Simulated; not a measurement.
All-electron card of FeS

```
Fe S
1.0
     0.00000    2.47179    2.47179
     2.47179    0.00000    2.47179
     2.47179    2.47179    0.00000
Fe S
1 1
Direct
  0.00000 0.00000 0.00000
  0.25000 0.25000 0.25000
```

Atoms are numbered in the order listed.

The cell was built from the zincblende type and relaxed in the same program, and has space group F-43m; it needn't be a known or the stable phase.

The magnetic state is the one reached from the start moments; no search over orders was made, so it needn't be the ground state.

Levels of theory: DFT, PBE, all-electron LAPW, scalar-relativistic; DFT, PBE, PAW with the program's default frozen-core files, scalar-relativistic; DFT, PBE, all-electron PAW with datasets made for the crystal, scalar-relativistic.

For LAPW: a Γ-centred 14×14×14 k mesh, Fermi–Dirac smearing of 0.08 eV, basis error target 1 meV/atom, spin-polarised from start moments Fe1 3 μB. PAW takes a cutoff of 420 eV at this cell. The crystal-made all-electron datasets (AE datasets) take a cutoff of 340 eV at this cell. The runs share mesh, smearing and spin set-up. Values come from LAPW unless marked.

```
Band gap                                                                                                               : none: bands cross the Fermi level, a metal
Moment of the cell                                                                                                     : 0.39 μB
Moments in the spheres                                                                                                 : Fe1 0.39, S2 -0.01 μB
Density of states at the Fermi level (0.2 eV bin)                                                                      : 1.66 states/eV per cell
Löwdin charges (with 0.29 e of the cell spilling out of the atomic basis, so their sizes and signs hang on that basis) : Fe1 0.47, S2 -0.17 e
Bader charges (from the PAW run)                                                                                       : Fe1 +0.68, S2 -0.68 e
Contact hyperfine fields (crystal-made datasets)                                                                       : Fe1 -1.7, S2 3.4 T, core polarisation included, positive along the moment of the spin-up electrons
Volume per atom                                                                                                        : 15.10 Å³
Pressure at this cell                                                                                                  : 0.07 GPa
```

Run times: 3 timed runs behind this (inputs of 2 atoms) took 35 to 97 s of wall time each, on one thread of Intel Xeon Platinum 8488C (Sapphire Rapids). Launch command: `dft run input.yaml --threads 1 --pin off --max-ram 3072MiB --backend cpu --events-out ev --progress --plain --runs-dir out`. The hosts were shared, so the times are rough. The program was a development build.
